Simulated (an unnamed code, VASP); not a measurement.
**Cl: VASP beside the unnamed code**

The input INCAR:

```
  ALGO = Normal
  EDIFF = 1E-7
  EDIFFG = -0.01
  ENCUT = 600
  GGA = PS
  IBRION = 2
  ISIF = 3
  ISMEAR = 0
  LASPH = T
  LCHARG = F
  LREAL = F
  LWAVE = F
  NELM = 100
  NSW = 100
  PREC = Accurate
  SIGMA = 0.02
```

KPOINTS

```
k-points
0
Gamma
  9 9 12
```

The input POSCAR:

```
Cl
1.0
    4.1093344361      0.0000000000      0.0000000000
   -2.0546672180      3.5587880143      0.0000000000
    0.0000000000      0.0000000000      2.2186495178
Cl
1
Direct
    0.0000000000      0.0000000000      0.0000000000
```

Input for the unnamed code:

```yaml
crystal:
  lattice:
    - [4.1093344361, 0.0, 0.0]
    - [-2.054667218, 3.5587880143, 0.0]
    - [0.0, 0.0, 2.2186495178]
  atoms:
    - { symbol: Cl, position: [0.0, 0.0, 0.0] }
basis:
  ecutwfc: 420
kpoints:
  mp_grid: { grid: [9, 9, 12] }
hamiltonian:
  xc: pbesol
scf:
  occupations: { method: gaussian, width: 0.02 }
output:
  forces: true
  stress: true
  eigenvalues: true
relax:
  adjacent_minimum: "off"
  f_tol: 0.01
  max_steps: 80
  cell: { stress_tol: 0.05 }
```

Alike in both runs: task relaxation of cell and atoms; functional PBEsol; k mesh 9 × 9 × 12; occupations gaussian, width 0.02 eV; no spin polarisation.

|  | VASP | unnamed code |
| --- | --- | --- |
| version | VASP 6.6.1 | unnamed code |
| potentials or method | VASP PAW PBE potentials, release 64 (Cl) | scalar-relativistic, plane waves, PAW |
| plane-wave cutoff (eV) | 600 | 420 |
| valence electrons in the cell | 7 | 7 |

```tsv
	VASP	unnamed code	unnamed code less VASP
gap on the k mesh at the Fermi level, each at its own relaxed structure (eV)	none	none	-
relaxed volume (Å³/atom)	25.91	26.17	+0.257
relaxed cell length with the largest relative difference (Å)	3.641	3.658	+0.0172
energy change over the relaxation (meV/atom)	-22	-22	+0.3
```

A gap of «none» marks a metal or a gap that the smearing closes.

Caveats: the volume moved by over 15 % (VASP); the PAW data sets were made with another functional, which shifts forces and pressure a little (VASP); an odd number of electrons without spin polarisation forces a metal; a magnetic or distorted state may lie lower.
